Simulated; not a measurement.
What does this script print? It uses the program's Python interface.

The script, `run_prototypes.py`:
```python
"""Structural preference of LiSb3 among simple prototypes."""

import warnings

import dft as az
import numpy as np
import pandas as pd


def reo3(first, second, a):
    return (
        az.Lattice.cubic(a)
        .space_group(221)
        .atom(first, [0, 0, 0])
        .atom(second, [0.5, 0, 0])
    )


def fe3al(a_site, b_site, a):
    return (
        az.Lattice.fcc(a)
        .space_group(225)
        .atom(a_site, [0, 0, 0])
        .atom(b_site, [0.5, 0.5, 0.5])
        .atom(b_site, [0.25, 0.25, 0.25])
        .primitive()
    )


def cu3au(first, second, a):
    return (
        az.Lattice.cubic(a)
        .space_group(221)
        .atom(first, [0, 0, 0])
        .atom(second, [0, 0.5, 0.5])
    )


def compute(name, crystal, relax=True):
    calc = (
        crystal.calculation()
        .functional("PBE")
        .basis(510)
        .kpoints(spacing=0.44)
        .occupations("fermi_dirac", width=0.01)
        .stress()
        .band_table()
    )
    if relax:
        calc = calc.relax(force_tolerance=0.01, cell=True)
    return calc.run(threads=1, pin="off")

def bulk_modulus(name, outcome, step=0.01):
    # B = -V dP/dV from the pressures of two uniformly scaled cells, atoms held at their fractions
    pressure = []
    for factor in (1 - step, 1.0, 1 + step):
        cell = az.Crystal(lattice=az.Lattice.of(outcome.lattice.cell_ang * factor ** (1 / 3)))
        for site in outcome.report["lattice"]["sites"]:
            cell = cell.atom(site["symbol"], site["position_frac"])
        pressure.append(np.trace(compute(name, cell, relax=False).report["stress_gpa"]) / 3)
    slope, bend = (pressure[0] - pressure[2]) / (2 * step), abs(pressure[0] + pressure[2] - 2 * pressure[1])
    # a jump of mesh or basis between the cells shows as a kink: no modulus then
    return float(slope) if bend < 12 * step**2 * abs(slope) + 0.15 and abs(pressure[1]) < 1.5 else float("nan")


def gap_ev(outcome):
    # nan where the run reports no band edges: a metal, overlapping bands, or a gap that is small against the smearing
    edges = outcome.report.get("band_edges_ev")
    return edges[1] - edges[0] if edges else float("nan")


def volume_per_atom(outcome):
    return abs(np.linalg.det(outcome.lattice.cell_ang)) / len(outcome.lattice.sites)


def pressure_gpa(outcome):
    return float(np.trace(outcome.report["stress_gpa"]) / 3)

# starting lattice constants are rough guesses; the relaxation finds the rest
warnings.simplefilter("ignore", az.DeckWarning)

phases = {}
phases["ReO3"] = reo3("Li", "Sb", 5.11)
phases["Fe3Al"] = fe3al("Li", "Sb", 7.43)
phases["Cu3Au"] = cu3au("Li", "Sb", 4.68)

done = {}
for name, crystal in phases.items():
    try:
        done[name] = compute(name, crystal)
    except az.NonConvergedError as error:
        print(name, "did not converge:", str(error)[:120])

energy = {name: o.report["energy_sigma0_ev"] / len(o.lattice.sites) for name, o in done.items()}
lowest = min(energy.values())
rows = [(name, len(o.lattice.sites), 1000 * (energy[name] - lowest), gap_ev(o), volume_per_atom(o), pressure_gpa(o), bulk_modulus(name, o)) for name, o in done.items()]
rows.sort(key=lambda row: row[2])
print(pd.DataFrame(rows, columns=["phase", "atoms", "dE (meV/atom)", "gap (eV)", "V (A^3/atom)", "P (GPa)", "B (GPa)"]).round(4).to_string(index=False))
```

```console
$ python run_prototypes.py
phase  atoms  dE (meV/atom)  gap (eV)  V (A^3/atom)  P (GPa)  B (GPa)
Cu3Au      4         0.0000       NaN       25.5651  -0.0006  51.1603
Fe3Al      4        57.7239       NaN       25.6358   0.0453  48.6721
 ReO3      4       624.1191       NaN       31.8678  -0.0397  25.1622
```

Reading the output:
- For the metals among these phases the mesh is modest: differences between phases can be off by up to 40 meV an atom.
- Pressure is positive in compression.
- Gaps and levels are Kohn-Sham values on a finite set of k-points, without spin-orbit coupling.
- The cells are built on prototypes, so most aren't the phase found in nature. Rows bear the name of their start, and a relaxation keeps or raises the symmetry. Differences under about 40 meV an atom lie within the error of mesh and functional.
- The whole script took 42 s on 1 thread of Arm Neoverse V1, on a shared host, peak memory 0.5 GiB.

(Lines on the test bed's own set-up are left out of the output.)
